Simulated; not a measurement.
## ThRhSi (BaPtSb-type structure)

Method: PBEsol, scalar-relativistic; no spin polarisation; PAW, 420 eV, 8×8×8 k-mesh, Gaussian smearing of 0.05 eV; PAW files: the program's generated set soft_2.

```
Th Rh Si
1.0
     4.21222    0.00000    0.00000
    -2.10611    3.64789    0.00000
     0.00000    0.00000    3.92893
Th Rh Si
1 1 1
Direct
  0.00000 0.00000 0.00000
  0.66667 0.33333 0.50000
  0.33333 0.66667 0.50000
```

This is a trial structure made by placing the elements on a prototype's sites, so it needn't be the stable form.

Cell and atoms are those of this level's equilibrium.

The cell has space group P-6m2 (read at 0.01 Å). In it the stress is 0.02, 0.02, -0.11, 0.00, 0.00, 0.00 GPa, so the shape isn't fully relaxed, and the largest force component 0.000 eV/Å. Each change below starts from this cell, without further relaxation. Stress is in GPa, positive in compression, in the order xx, yy, zz, yz, xz, xy; energies are counted from the cell above and are free energies with the smearing's entropy, which match forces and stress in a metal.

Task: What happens when atom 2 (Rh) is moved by 0.05 Å along y?

Result: The energy changes by 8.4 meV per cell, and the force on it along the shift is -0.332 eV/Å (−F/u = 6.64 eV/Å²). Stress: 1.24, -0.89, -0.10, 0.00, 0.00, 0.00.
```tsv
atom	Fx (eV/Å)	Fy	Fz
Th1	0.000	0.015	0.000
Rh2	0.000	-0.332	0.000
Si3	0.000	0.317	0.000
```
In a harmonic crystal the energy would rise by −½F·u = ½ × 6.64 × 0.05² eV = 8.3 meV, which matches.

Task: What stress follows from an engineering strain of 1 % in xy, atoms carried along?

Result: 0.04, 0.02, -0.12, 0.00, 0.00, -0.56 GPa; the energy changes by 1.1 meV per cell.
```tsv
atom	Fx (eV/Å)	Fy	Fz
Th1	-0.047	0.000	0.000
Rh2	0.085	-0.001	0.000
Si3	-0.038	0.000	0.000
```
The change of the stress over the strain gives a clamped-atom stiffness of about 56 GPa for this component.
In a harmonic crystal the energy would rise by V(½Cε² − σ₀ε), with σ₀ the stress of the unstrained cell, = 1.0 meV, which matches.

For elements this heavy, spin–orbit coupling would shift levels and gaps; it isn't included here. The cell is a metal with an odd number of electrons, and spin polarisation wasn't tried.

Timing: 3 timed runs behind this (PBEsol single point; inputs of 3 atoms) needed 3.5 to 11 s of wall time each, on 4 threads of Arm Neoverse V2. Launch command: `dft run input.yaml --threads 4 --pin off --max-ram 4096MiB --backend cpu --events-out ev --progress --plain --runs-dir out`. The hosts were shared, and the program was a development build.
